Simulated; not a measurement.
Method: DFT PBE, scalar-relativistic, plane waves, PAW. Cutoff 420 eV, Γ-centred 8×8×8 mesh (8-atom cell), Gaussian smearing of 0.10 eV, collinear spin.

Formation energies are uncorrected and count from the elements' standard states at the same level.

Question: Give a relaxed trial structure of a cubic metal that holds P and 2 more elements, with a formation energy near −0.09 eV/atom, a density near 3.81 g/cm³ and a net moment near 0.3 μB per atom, in a cell of 8 atoms. Its symmetry should be Pm-3m (No. 221).

Answer: Rb3PO4, space group Pm-3m (No. 221). Around Rb lie 6 O at 2.67 Å, 4 P at 3.78 Å and 8 Rb at 3.78 Å; P is surrounded by 6 O at 2.67 Å (long contacts); O on a site of symmetry 4/mmm has 2 P at 2.67 Å and 4 Rb at 2.67 Å; around O on a site of symmetry m-3m lie 6 Rb at 2.67 Å.

```cif
data_structure
_symmetry_space_group_name_H-M 'P 1'
_symmetry_Int_Tables_number 1
_cell_length_a 5.3483
_cell_length_b 5.3483
_cell_length_c 5.3483
_cell_angle_alpha 90.000
_cell_angle_beta 90.000
_cell_angle_gamma 90.000
_cell_volume 152.98
loop_
_atom_site_label
_atom_site_type_symbol
_atom_site_fract_x
_atom_site_fract_y
_atom_site_fract_z
_atom_site_occupancy
Rb1 Rb 0.00000 0.50000 0.50000 1
Rb2 Rb 0.50000 0.00000 0.50000 1
Rb3 Rb 0.50000 0.50000 0.00000 1
P1 P 0.00000 0.00000 0.00000 1
O1 O 0.50000 0.00000 0.00000 1
O2 O 0.50000 0.50000 0.50000 1
O3 O 0.00000 0.00000 0.50000 1
O4 O 0.00000 0.50000 0.00000 1
```

| Quantity | Value |
| --- | --- |
| Volume per atom | 19.12 Å³ |
| Density | 3.81 g/cm³ |
| Formation energy | −0.09 eV/atom |
| Gap on the 8×8×8 mesh of the 8-atom cell | 0 eV (a metal) |
| Net moment per atom | 0.25 μB |
| Moment by site | P -0.3; O 0.4 (×3), 1.0 μB |

It was reached by relaxing an invented guess, and it needn't be the stable form of this composition. The answer needn't be unique; the calculation gave this one.

The reference form of P is held partly by dispersion forces, which this level lacks. Another magnetic order may lie lower. A structure relaxed within its symmetry needn't be a true minimum. Site moments count only spheres around the atoms; the net moment includes the space between them.

Wall time of the runs with 8 atoms in the input, where recorded: PBE single point, 31 s; PBE cell relaxation, 7.5 min. They ran on one thread of Arm Neoverse N1. Launch command: `dft run input.yaml --threads 1 --pin off --max-ram 2048MiB --backend cpu --events-out ev --progress --plain --runs-dir out`. Each time covers all that its run computed. The hosts were shared, and the program was a development build.
